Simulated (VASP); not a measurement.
## VASP inputs for InP (strained wurtzite)

INCAR

```
PREC = Accurate
ENCUT = 520
EDIFF = 1E-7
NBANDS = 26
LCHARG = .FALSE.
LWAVE = .FALSE.
SIGMA = 0.02
IBRION = -1
ISIF = 2
NELM = 120
LASPH = .TRUE.
GGA = PE
ISMEAR = -1
LREAL = .FALSE.
NSW = 0
```

KPOINTS

```
KPOINTS created by Atomic Simulation Environment
0
Gamma
12 12 4
0 0 0
```

KPOINTS_OPT

```
special points
6
Reciprocal
0.0000000000 0.0000000000 0.0000000000 1
0.5000000000 0.0000000000 0.0000000000 1
0.3333333333 0.3333333333 0.0000000000 1
0.0000000000 0.0000000000 0.5000000000 1
0.5000000000 0.0000000000 0.5000000000 1
0.3333333333 0.3333333333 0.5000000000 1
```

POSCAR

```
In P
 1.0000000000000000
     4.1702585896824109    0.0000000000288674    0.0000000000000000
    -2.0851292948662055    3.6115498790007994    0.0000000000000000
     0.0000000000000000    0.0000000000000000    6.6395333049999996
 In  P
   2   2
Cartesian
 -0.0000000000166669  2.4076999193434880 -0.0169574343742690
  2.0851292948328721  1.2038499596861780  3.3028092181257303
 -0.0000000000166669  2.4076999193434880  2.5067824237492693
  2.0851292948328721  1.2038499596861780  5.8265490762492673
```

VASP ran with the recommended PBE PAW datasets (36 valence electrons in the cell).

What does this run give?

gap between bands v and c 0.83 eV; least direct gap 0.83 eV; pressure 3.8 GPa; largest force 0.01 eV/Å.

Band v is the last that the valence electrons fill when counted band by band, and c is the next. Levels in eV from the top of v:

| point | v−1 | v | c | c+1 |
| --- | --- | --- | --- | --- |
| Γ | -0.07 | 0.00 | 0.83 | 0.94 |
| M | -1.96 | -1.06 | 1.67 | 2.62 |
| K | -2.59 | -2.33 | 2.68 | 4.36 |
| A | -0.68 | -0.68 | 1.64 | 1.64 |
| L | -1.72 | -1.72 | 1.83 | 1.83 |
| H | -1.36 | -1.36 | 2.70 | 2.70 |

Time and hardware: the PBE single point behind this (4 atoms in its input) took 2 min on one MPI rank of Intel Xeon Platinum 8488C. Launch command: `mpirun -np 1 vasp_std`. The host was shared with other jobs.
